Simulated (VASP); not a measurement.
# A VASP 6.6.1 single-point calculation on Na2S

INCAR

```
NBANDS = 17
ISIF = 2
NSW = 0
LREAL = .FALSE.
PREC = Accurate
IBRION = -1
ISMEAR = 2
ENCUT = 600
LASPH = .TRUE.
ALGO = VeryFast
NELM = 120
EDIFF = 1E-7
GGA = PE
LWAVE = .FALSE.
LCHARG = .FALSE.
SIGMA = 0.05
```

KPOINTS

```
KPOINTS created by Atomic Simulation Environment
0
Gamma
8 8 8
0 0 0
```

POSCAR

```
S  Na
 1.0000000000000000
     0.0538229122000000    3.2604238762000000    3.2604238762000000
     3.2604238762000000    0.0538229122000000    3.2604238762000000
     3.2604238762000000    3.2604238762000000    0.0538229122000000
 S   Na
   1   2
Cartesian
  0.0000000000000000 -0.0000000000000000  0.0000000000000000
  1.6358622462132724  1.6358622462132724  1.6358622462132728
  4.9388084183867269  4.9388084183867269  4.9388084183867269
```

The recommended PBE PAW datasets give the neutral cell 20 valence electrons.

Command

```
mpirun -np 1 vasp_std
```

Task: Predict the outcome of this run.

Result: It converged. Results: gap between bands v and c on the k mesh 2.57 eV; least direct gap on the k mesh 2.57 eV; pressure 1.5 GPa. Band v is the last that the valence electrons fill when counted band by band, and c is the next.

OSZICAR

```
N       E                     dE             d eps       ncg     rms          rms(c)
RMM:   1     0.111633832872E+03    0.11163E+03   -0.88844E+03  1105   0.116E+03
RMM:   2    -0.296461223169E+02   -0.14128E+03   -0.24575E+03  1105   0.309E+02
RMM:   3    -0.330525916249E+01    0.26341E+02   -0.25856E+02  1105   0.135E+02
RMM:   4    -0.960161842405E+01   -0.62964E+01   -0.60909E+01  1105   0.768E+01
RMM:   5    -0.109062731968E+02   -0.13047E+01   -0.23121E+01  1105   0.414E+01
RMM:   6    -0.109311353281E+02   -0.24862E-01   -0.91938E+00  1105   0.253E+01
RMM:   7    -0.109050886912E+02    0.26047E-01   -0.45086E+00  1105   0.161E+01
RMM:   8    -0.108612365813E+02    0.43852E-01   -0.23085E+00  1105   0.109E+01
RMM:   9    -0.107841411494E+02    0.77095E-01   -0.71595E-01  3479   0.746E+00
RMM:  10    -0.108016216631E+02   -0.17481E-01   -0.58975E-02  3522   0.155E+00
...
RMM:  19    -0.995805661992E+01   -0.37852E-05   -0.68063E-05  3371   0.752E-02    0.605E-02
RMM:  20    -0.995812594840E+01   -0.69328E-04   -0.76746E-05  2878   0.819E-02    0.102E-01
RMM:  21    -0.995811719092E+01    0.87575E-05   -0.13274E-05  3100   0.425E-02    0.443E-02
RMM:  22    -0.995811728753E+01   -0.96610E-07   -0.34420E-06  3148   0.173E-02    0.355E-02
RMM:  23    -0.995811709632E+01    0.19121E-06   -0.49681E-07  3005   0.767E-03    0.292E-02
RMM:  24    -0.995806075583E+01    0.56340E-04   -0.28035E-07  2160   0.642E-03    0.143E-02
RMM:  25    -0.995811702099E+01   -0.56265E-04   -0.59608E-08  1585   0.228E-03    0.114E-02
RMM:  26    -0.995806079041E+01    0.56231E-04   -0.22828E-08  1527   0.151E-03    0.832E-03
RMM:  27    -0.995806080077E+01   -0.10368E-07   -0.20259E-08  1500   0.183E-03
   1 F= -.99580608E+01 E0= -.99580793E+01  d E =0.741377E-04
```

Standard output (part)

```
POSCAR found type information on POSCAR S Na
 POSCAR found :  2 types and       3 ions
 LDA part: xc-table for (Slater+PW92), standard interpolation
 POSCAR, INCAR and KPOINTS ok, starting setup
 WAVECAR not read
 entering main loop
```

On sound settings PBE gives a gap of 2.57 eV on its mesh and a pressure of 1.5 GPa for the intended cell.

Timing: the VASP run behind this (3 atoms in its input) needed 3 min of wall time on one MPI rank of Intel Xeon Platinum 8488C. The host was shared, so the time is rough.
